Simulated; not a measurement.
An input:

```yaml
crystal:
  lattice:
    - [4.4458448396, 0.0, 0.0]
    - [-2.2229224198, 3.8502145723, 0.0]
    - [0.0, 0.0, 2.6487895863]
  atoms:
    - { symbol: Pt, position: [1.0, 1.0, 1.0] }
    - { symbol: Pt, position: [0.3333333333, 0.6666666667, 0.5] }
    - { symbol: Pt, position: [0.6666666667, 0.3333333333, 0.5] }
hamiltonian:
  xc: lda
  pseudopotentials:
    kind: paw
    paw:
      Pt: "pseudopotentials/Pt.paw"
basis:
  ecutwfc: 420
  fft_grid_basis: typed
kpoints:
  mp_grid: { grid: [11, 11, 16], shift: [0, 0, 0] }
magnetization:
  spin_polarized: false
scf:
  occupations: { method: fermi_dirac, width: 0.1 }
```

and its output:

```
Warning: the record states the generating functional pbe (its physics header spells it `PBE`), which answers neither for hamiltonian.xc's functional nor for the lda family's — results may be inconsistent (PPs are generated against a specific XC)
Engine: dft, x86_64-unknown-linux-gnu
Pseudopotentials: kind: paw
Pseudopotential: Pt, paw, valence charge 18, recommended cutoff 420 eV (normal) 
Functional definition: SPW92
  exchange = slater_x
  correlation = pw_c
Crystal: 3 atoms, lattice volume = 45.341 Å³
Basis set: ecut = 420 eV, 927 PW (Γ)
Bands: 33, of which v1, the nominal top of the filled ones, is band 27 counted from 1 (26 counted from 0)
Symmetry: 24 space group operations
Space group: P6/mmm (ITA 191), of the structure as read, at distance tolerance 3.6e-5 Å
k-points: 144 of 1936
Non-local potential: Pt, projectors of the file, l = 0: 3, l = 1: 2, l = 2: 2, l = 3: 1
PAW form: soft (Blöchl's): semilocal exchange-correlation on the pseudo side does not see the compensation charge
PAW frozen core: Pt, regenerated for the run's functional, and the local potential with it (the file was generated under x = pbe(κ = 0.804, μ = 0.2195149727645171), c = pbe(β = 0.06672455060314922))
PAW one-centre angular grid: Pt, 590 points (default); XC on 64 Gauss nodes
Initial density: superposition of atomic densities (neutral atoms: chi_scale 0, normalization atom), corrected by the library's trained network
Initial wavefunctions: pseudopotential atomic-orbital guess
Functional: x = slater, c = lda
SCF iter   1: F=—  HF=-36734.540116 eV  |F-HF|=—  |Δ(HF+E_count)|=         —  Δρ=1.02e-2  dr2=2.27e-2  ethr=1.77e-3  ⟨swp⟩=5.2  Hψ=17110  notcnv=0  defer=33
SCF iter   2: F=—  HF=-36734.538115 eV  |F-HF|=—  |Δ(HF+E_count)|=   2.00e-3  Δρ=5.63e-3  dr2=1.00e-2  ethr=4.21e-5  ⟨swp⟩=1.9  Hψ=6632  notcnv=0  defer=34
SCF iter   3: F=—  HF=-36734.536208 eV  |F-HF|=—  |Δ(HF+E_count)|=   1.91e-3  Δρ=5.42e-4  dr2=9.00e-5  ethr=1.85e-5  ⟨swp⟩=2.6  Hψ=6715  notcnv=0  defer=34
SCF iter   4: F=—  HF=-36734.536188 eV  |F-HF|=—  |Δ(HF+E_count)|=   1.99e-5  Δρ=2.26e-4  dr2=3.12e-5  ethr=1.67e-7  ⟨swp⟩=2.0  Hψ=7912  notcnv=0  defer=34
SCF iter   5: F=—  HF=-36734.536184 eV  |F-HF|=—  |Δ(HF+E_count)|=   3.64e-6  Δρ=2.81e-5  dr2=1.42e-7  ethr=5.78e-8  ⟨swp⟩=1.0  Hψ=4686  notcnv=0  defer=34
SCF iter   6: F=-36734.536184 eV  HF=-36734.536184 eV  |F-HF|=1.15e-8  |Δ(HF+E_count)|=   1.25e-8  Δρ=6.36e-6  dr2=1.50e-8  ethr=1.85e-10  ⟨swp⟩=2.5  Hψ=9372  notcnv=0
SCF 1 converged in 6 iterations: F = -36734.536184 eV  dr2 = 1.50e-8
SCF converged after 6 iterations
Free energy (F): -36734.536184 eV
Harris-Foulkes:  -36734.536184 eV  (|F-HF|=1.15e-8)
Internal energy: -36734.372355 eV  (E = F + TS)
E sigma→0 (E₀):  -36734.454269 eV
Entropy (-TS):   -0.163830 eV (-54.610 meV/atom)
Fermi energy:    22.897147 eV
--- Per-component energies (eV) ---
  E_band       = -409.282601
  E_kinetic    = 1917.681365
  E_local      = -4439.342082  (includes V_loc(G=0)·N_el)
  E_nonlocal   = 621.305119
  E_hartree    = 1642.923510
  E_xc         = -782.058759
  E_vxc        = -909.371993  (∫ρ·V_xc dr)
  E_paw        = -27533.430185  (= ΣΔE_a)
  E_vpaw       = -885.408641  (= ΣTr[D̂ρ^β])
  E_aug_tail   = 0.000555  (compensation charges beyond the density's cutoff)
  E_ewald      = -8162.843487
  E_core_change = 1.391608  (= ΣΔE_core)
  E_smearing   = -0.163830  (= −TS)
  E_closure    = 0.000000  (closes the sum)
  Σ components = -36734.536184   (vs F -36734.536184, Δ=0.00e0)
```

The run behind this (3 atoms in its input) took 1.5 s of wall time on 2 threads (processor not recorded). The program was a development build.
